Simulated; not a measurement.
## LaPd₃: pressure and energy above given cell against volume ratio

Results calculated with an electronic-structure code, not measured. Plane-wave density functional theory, PAW datasets, Gaussian smearing 0.05 eV: equation of state, the given zero-pressure cell scaled in volume with shape and atoms relaxed.

The cell before it is scaled or strained (space group Pm-3m, No. 221):
```
cell vectors (Å)
   4.1756     0.0000     0.0000
   0.0000     4.1756     0.0000
   0.0000     0.0000     4.1756
atoms (fractions of the cell vectors)
La  0.00000  0.00000  0.00000
Pd  0.00000  0.50000  0.50000
Pd  0.50000  0.50000  0.00000
Pd  0.50000  0.00000  0.50000
```

Settings of every row: functional BLYP; exact exchange fraction 0; fraction rule fixed; exchange screening 0 Å⁻¹; dispersion D3(BJ); spin treatment none; moment partition spheres; spin axis none; wave cutoff 420 eV; k mesh 6x6x6.

Atom hubbard u: 0 on all atoms.

Limits: no spin-orbit coupling, which matters for these elements.

| row | volume ratio | V (Å³/atom) | pressure (GPa) | energy above given cell (meV per atom) |
| --- | --- | --- | --- | --- |
| 1 | 0.96 | 17.473 | 5.61 | 12.44 |
| 2 | 0.98 | 17.837 | ? | ? |
| 3 | 1 | 18.201 | 0.01 | 0 |
| 4 | 1.02 | 18.565 | -2.34 | 2.65 |
| 5 | 1.04 | 18.929 | -4.42 | 10.34 |

Question: what pressure and energy above given cell should row 2 give?

Worked fit of pressure. Take u = (V_r/V)^(2/3) − 1 with V_r = 18.383 Å³ an atom, which is twice the finite (Eulerian) strain; such expansions in the strain, on which the Birch-Murnaghan equation of state is built, carry the rest volume and the bulk modulus. The shown rows have u = 0.03443, 0.00666, -0.00655, -0.01932. Least squares give pressure = −1.2 + 177.85 × u + 579.2 × u² GPa; a straight line predicts inner rows, each left out in turn, worse (root mean square 0.26 against 0.0003 GPa). All shown rows lie on it to the printed digit. The pressure vanishes at u = 0.0066, or V = 18.2 Å³ an atom, and there the bulk modulus with shape and atoms relaxed is B = −V dP/dV = (2/3)(1 + u) dP/du = 124 GPa. The withheld row has u = 0.0203, so the fit gives −1.2 + 177.85 × (0.0203) + 579.2 × (0.0203)² = 2.65 GPa.

The calculation gave 2.65 GPa. The fit meets it to the printed digit.

Worked fit of energy above given cell. Take u = (V_r/V)^(2/3) − 1 with V_r = 18.383 Å³ an atom, which is twice the finite (Eulerian) strain; such expansions in the strain, on which the Birch-Murnaghan equation of state is built, carry the rest volume and the bulk modulus. The shown rows have u = 0.03443, 0.00666, -0.00655, -0.01932. Least squares give energy above given cell = 0.646 − 198.67 × u + 15716.3 × u² meV per atom; a straight line predicts inner rows, each left out in turn, worse (root mean square 6.9 against 0.057 meV per atom). The rows lie off it by 0.00, -0.02, 0.03, -0.01. Its lowest point lies at u = 0.0063, or V = 18.21 Å³ an atom, and the curvature there gives the bulk modulus with shape and atoms relaxed, B = (4/9)(1 + u)² E″(u)/V = 124 GPa. The withheld row has u = 0.0203, so the fit gives 0.646 − 198.67 × (0.0203) + 15716.3 × (0.0203)² = 3.09 meV per atom.

The calculation gave 3.03 meV per atom. The fit lies 0.06 meV per atom (2 % of the value, 0.48 % of the column's range) above it; its largest miss of a shown row is 0.03 meV per atom.

Timing: 5 of the runs behind this (inputs of 4 atoms) took 1.1 to 1.2 s of wall time each (median 1.1 s), on 4 threads of Arm Neoverse V1. Launch command: `dft run input.yaml --threads 4 --pin off --max-ram 6144MiB --backend cpu --events-out ev --progress --plain --runs-dir out`. The hosts were shared with other jobs. The program was a development build.
